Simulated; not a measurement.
ZrCu in the CsCl-type structure

Method: r²SCAN, scalar-relativistic; no spin polarisation; PAW, 500 eV, Γ-centred 10×10×10 mesh, 0.05 eV Gaussian smearing; PAW files: the program's generated set soft_2.

Space group Pm-3m (No. 221). a = 3.254 Å, b = 3.254 Å, c = 3.254 Å, α = 90.00°, β = 90.00°, γ = 90.00°
```
atom  site  symmetry       x       y       z
  Zr    1a      m-3m  0.0000  0.0000  0.0000
  Cu    1b      m-3m  0.5000  0.5000  0.5000
```

The structure was built from a prototype; whether the compound forms in it isn't claimed.

The cell above was scaled in volume, its shape and atoms being fixed by the lattice's symmetry. Energies are counted from the cell above.

Cell and atoms are those of this level's equilibrium.

```csv
V (Å³/atom),ΔE (meV/atom),P (GPa)
16.54,?,?
16.88,2.8,2.6
17.23,0.0,0.0
17.57,2.6,-2.4
17.92,10.1,-4.5
18.43,29.4,-7.4
```

Q: Fill in the withheld row.

A: ΔE (meV/atom): 11.6, P (GPa): 5.6.

Q: What do the points give for the equilibrium volume, the bulk modulus and its pressure derivative (third-order Birch–Murnaghan)?

A: V0 = 17.23 Å³/atom, B0 = 126 GPa, B0′ = 4.2.

B0·V0 = 125.9 GPa × 17.23 Å³ = 13.53 eV/atom sets the scale: near the minimum ΔE ≈ ½ B0 V0 x², with x = V/V0 − 1, and a pressure of 1.3 GPa squeezes the volume by about 1 %. At the ends of the curve: x = −4.0 % predicts 10.8 meV/atom and the run gives 11.6; x = +7.0 % predicts 33.2 meV/atom and the run gives 29.4. Compression costs more and expansion less than the parabola says, since the crystal stiffens as it shrinks; B0′ measures that. The run is a metal.

Run times: 6 of the runs behind this (r2SCAN single point; inputs of 2 atoms) needed 2.3 to 12 s of wall time each (median 2.9 s), on 2 threads of Arm Neoverse V2. Launch command: `dft run input.yaml --threads 2 --pin off --max-ram 2662MiB --backend cpu --events-out ev --progress --plain --runs-dir out`. The hosts were shared with other jobs. The program was a development build.
